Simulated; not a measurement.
Structure: InP built on the wurtzite prototype, at its r2SCAN minimum. The symmetry is P6_3mc (No. 186, hexagonal); a = 4.170 Å, c = 6.845 Å in the conventional setting, 25.77 Å³ an atom. Around In lie 4 P at 2.56 Å; around P lie 4 In at 2.56 Å.

```
In P
1.0
     4.17026    0.00000    0.00000
    -2.08513    3.61155    0.00000
     0.00000    0.00000    6.84488
In P
2 2
Direct
  0.33333 0.66667 0.00025
  0.66667 0.33333 0.50025
  0.33333 0.66667 0.37475
  0.66667 0.33333 0.87475
```

3 runs of the program on this cell differ in the functional (and in the settings that go with it). Levels are in eV from each run's valence top; v1 is the last filled band, c1 the first empty one.

Run A, mean stress -0.4 GPa (compression positive):
```
point     v5     v3     v1    c1    c2    c3
    Γ  -1.12  -0.10   0.00  2.02  2.56  5.44
    M  -5.33  -2.54  -1.10  3.18  3.98  5.06
    K  -5.71  -2.78  -2.53  3.90  5.94  5.94
    A  -3.78  -0.62  -0.62  3.18  3.18  6.07
    L  -6.22  -1.96  -1.91  3.09  3.09  4.72
    H  -6.18  -3.53  -1.58  3.95  3.95  6.11
```

Run B, mean stress +1.6 GPa (compression positive):
```
point     v5     v3     v1    c1    c2    c3
    Γ  -1.00  -0.11   0.00  0.65  1.20  3.96
    M  -4.83  -2.27  -0.98  1.86  2.51  3.67
    K  -5.19  -2.49  -2.26  2.64  4.22  4.22
    A  -3.46  -0.55  -0.55  1.76  1.76  4.55
    L  -5.62  -1.77  -1.71  1.76  1.76  3.31
    H  -5.60  -3.16  -1.42  2.52  2.52  4.67
```

Run C, mean stress -2.7 GPa (compression positive):
```
point     v5     v3     v1    c1    c2    c3
    Γ  -1.02  -0.11   0.00  0.41  1.00  3.82
    M  -4.94  -2.31  -1.00  1.70  2.34  3.55
    K  -5.32  -2.54  -2.30  2.47  4.10  4.10
    A  -3.55  -0.56  -0.56  1.57  1.57  4.43
    L  -5.74  -1.81  -1.74  1.58  1.58  3.18
    H  -5.72  -3.22  -1.45  2.36  2.36  4.52
```

Question: Match the runs to LDA, PBE, PBE0.

Answer: A is PBE0, B is PBE, C is LDA. In order of the gap: LDA 0.41, PBE 0.65, PBE0 2.02 eV.

All values are calculated for a non-magnetic cell, which may be hypothetical.

No spin-orbit coupling is included; it can move band edges with weight on the heavy atoms by tenths of an eV.

The program warns that its thresholds are loose for a hybrid's stress.

The meshes of the hybrids are coarse, so their gaps aren't converged to the digits shown.

Wall times with 4 atoms in the input: LDA single point, 8.2 s; PBE relaxation, 9.4 s; PBE band structure, 13 s; r2SCAN relaxation, 28 s; PBE0 single point, 2.6 min. They ran on 2 threads of Arm Neoverse V1. Launch command: `dft run input.yaml --threads 2 --pin off --max-ram 2211MiB --backend cpu --events-out ev --progress --plain --runs-dir out`. Each time covers all that its run computed. The hosts were shared with other jobs. The program was a development build.
